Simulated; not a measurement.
The elements of this relaxed trial crystal are hidden behind letters.

```
lattice vectors (Å)
   3.3060    0.0000    0.0000
  -1.6530    2.8631    0.0000
   0.0000    0.0000   18.3263
fractional positions
X 0.6667 0.3333 0.9258
X 0.3333 0.6667 0.0742
X 0.6667 0.3333 0.2239
X 0.3333 0.6667 0.3604
X 0.3333 0.6667 0.7761
X 0.6667 0.3333 0.6396
X 0.0000 0.0000 0.5000
Z 0.0000 0.0000 0.0000
```

Level of theory: DFT PBE, scalar-relativistic, plane waves, PAW. The final run on the 8-atom cell used 420 eV, a Γ-centred 12×12×2 mesh, 0.10 eV smearing and no spin polarisation.

| Property | Result |
| --- | --- |
| Space group | P-3m1 (No. 164) |
| Conventional cell | a = 3.306 Å, c = 18.326 Å |
| Volume per atom | 21.68 Å³ |
| Density | 6.22 g/cm³ |
| Energy over the elements | −0.06 eV/atom |
| Gap on the 12×12×2 mesh of the 8-atom cell | 0 eV (a metal) |

Energies are uncorrected and count from the elements' standard states at the same level.

**Question.** X is a d-block element of period 5 and Z is a p-block element of period 2. Which elements are they?

**Answer.** X = Zr, Z = B, so the formula is Zr7B. Density times volume gives a mean mass of 6.22 × 21.68/1.6605 = 81.2 u per atom, and this set has 81.2 u. Zr on a site of symmetry 3m has 3 B at 2.34 Å and 12 Zr at 3.31–3.34 Å; around Zr on a second site of symmetry 3m lie 12 Zr at 3.15–3.34 Å; B has 6 Zr at 2.34 Å; 2 more sites not described. Other sets within the hints have nearly the same mass, so mass alone doesn't settle it; this one was computed.

A later test with randomly moved atoms came back to the same energy, though modes that don't fit the test's cell weren't probed.

Wall time of the runs with 8 atoms in the input, where recorded: PBE single point, 21 s; PBE cell relaxation (2 runs), 27 to 95 s each. They ran on one thread of Intel Xeon at 2.7 GHz. Launch command: `dft run input.yaml --threads 1 --pin off --max-ram 2560MiB --backend cpu --events-out ev --progress --plain --runs-dir out`. The times give a sense of scale, and aren't a controlled comparison. The hosts were shared, so the times are rough. The program was a development build.
